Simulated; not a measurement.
An input:

```yaml
crystal:
  lattice:
    - [2.6573432521, 0.0, 0.0]
    - [0.0, 2.6573432521, 0.0]
    - [0.0, 0.0, 2.6573432521]
  atoms:
    - { symbol: Li, position: [0.0, 0.0, 0.0] }
hamiltonian:
  xc: rpbe
  pseudopotentials:
    kind: paw
    paw:
      Li: "pseudopotentials/Li.paw"
basis:
  ecutwfc: 420
  fft_grid_basis: typed
kpoints:
  mp_grid: { grid: [13, 13, 13], shift: [0, 0, 0] }
magnetization:
  spin_polarized: false
scf:
  occupations: { method: fermi_dirac, width: 0.1 }
  lower_state_search: "off"
output:
  stress: true
```

Output

```
Engine: dft, x86_64-unknown-linux-gnu
Pseudopotentials: kind: paw
Pseudopotential: Li, paw, valence charge 3, recommended cutoff 420 eV (normal) 
Functional definition: RPBE
  parameter kappa = 0.804
  parameter beta = 0.06672455060314922
  exchange = rpbe_x(kappa = kappa, mu = beta*pi^2/3)
  correlation = pbe_c(beta = beta)
Crystal: 1 atoms, lattice volume = 18.765 Å³
Basis set: ecut = 420 eV, 365 PW (Γ)
Bands: 6, of which v1, the nominal top of the filled ones, is band 2 counted from 1 (1 counted from 0)
Symmetry: 48 space group operations
Space group: Pm-3m (ITA 221), of the structure as read, at distance tolerance 2.7e-5 Å
k-points: 84 of 2197
Non-local potential: Li, projectors of the file, l = 0: 3, l = 1: 2, l = 2: 1
PAW form: soft (Blöchl's): semilocal exchange-correlation on the pseudo side does not see the compensation charge
PAW one-centre angular grid: Li, 110 points (default); XC on 64 Gauss nodes
Initial density: superposition of atomic densities (neutral atoms: chi_scale 0, normalization atom), corrected by the library's trained network
Initial wavefunctions: pseudopotential atomic-orbital guess
Functional: x = rpbe, c = pbe(β = 0.06672455060314922)
SCF iter   1: F=—  HF=-205.313382 eV  |F-HF|=—  |Δ(HF+E_count)|=         —  Δρ=1.40e-3  dr2=2.23e-4  ethr=1.77e-3  ⟨swp⟩=4.2  Hψ=3875  notcnv=0
SCF iter   2: F=—  HF=-205.313148 eV  |F-HF|=—  |Δ(HF+E_count)|=   2.34e-4  Δρ=6.27e-4  dr2=5.33e-5  ethr=7.43e-6  ⟨swp⟩=2.0  Hψ=1280  notcnv=0
SCF iter   3: F=—  HF=-205.313104 eV  |F-HF|=—  |Δ(HF+E_count)|=   4.42e-5  Δρ=4.58e-5  dr2=4.85e-7  ethr=1.78e-6  ⟨swp⟩=2.0  Hψ=577  notcnv=0
iter 4 did not close the SCF: its close was put off for the readings that it lacked (scf_convergence_deferred on its scf_iter line)
SCF iter   4: F=-205.313104 eV  HF=-205.313104 eV  |F-HF|=2.58e-9  |Δ(HF+E_count)|=   4.05e-8  Δρ=3.74e-6  dr2=1.84e-9  ethr=1.62e-8  ⟨swp⟩=1.6  Hψ=545  notcnv=0
iter 5 did not close the SCF: its close was put off for the readings that it lacked (scf_convergence_deferred on its scf_iter line)
SCF iter   5: F=-205.313104 eV  HF=-205.313104 eV  |F-HF|=4.12e-11  |Δ(HF+E_count)|=   2.17e-9  Δρ=6.32e-7  dr2=4.98e-11  ethr=6.13e-11  ⟨swp⟩=2.4  Hψ=625  notcnv=0
SCF iter   6: F=-205.313104 eV  HF=-205.313104 eV  |F-HF|=2.84e-14  |Δ(HF+E_count)|=  4.72e-11  Δρ=3.22e-8  dr2=1.25e-13  ethr=1.66e-12  ⟨swp⟩=1.0  Hψ=1289  notcnv=0
SCF 1 converged in 6 iterations: F = -205.313104 eV  dr2 = 1.25e-13
SCF converged after 6 iterations
Free energy (F): -205.313104 eV
Harris-Foulkes:  -205.313104 eV  (|F-HF|=2.84e-14)
Internal energy: -205.302382 eV  (E = F + TS)
E sigma→0 (E₀):  -205.307743 eV
Entropy (-TS):   -0.010722 eV (-10.722 meV/atom)
Fermi energy:    1.331321 eV
--- Per-component energies (eV) ---
  E_band       = -91.065437
  E_kinetic    = 21.476999
  E_local      = -131.494121  (includes V_loc(G=0)·N_el)
  E_nonlocal   = -33.244899
  E_hartree    = 39.057046
  E_xc         = -10.297471
  E_vxc        = -13.163100  (∫ρ·V_xc dr)
  E_paw        = -21.613434  (= ΣΔE_a)
  E_vpaw       = -12.754429  (= ΣTr[D̂ρ^β])
  E_aug_tail   = 0.000025  (compensation charges beyond the density's cutoff)
  E_ewald      = -69.186527
  E_smearing   = -0.010722  (= −TS)
  E_closure    = 0.000000  (closes the sum)
  Σ components = -205.313104   (vs F -205.313104, Δ=0.00e0)
--- Stress (GPa, compression-positive) ---
        1.834121       0.000000       0.000000
       -0.000000       1.834121       0.000000
        0.000000       0.000000       1.834121
  P = ⅓ Tr σ = 1.8341 GPa (18.341 kbar)
```

The RPBE equation of state behind this took 0.33 s on 2 threads of Intel Xeon 6975P-C (Granite Rapids). The host was shared, so the time is rough. The program was a development build.
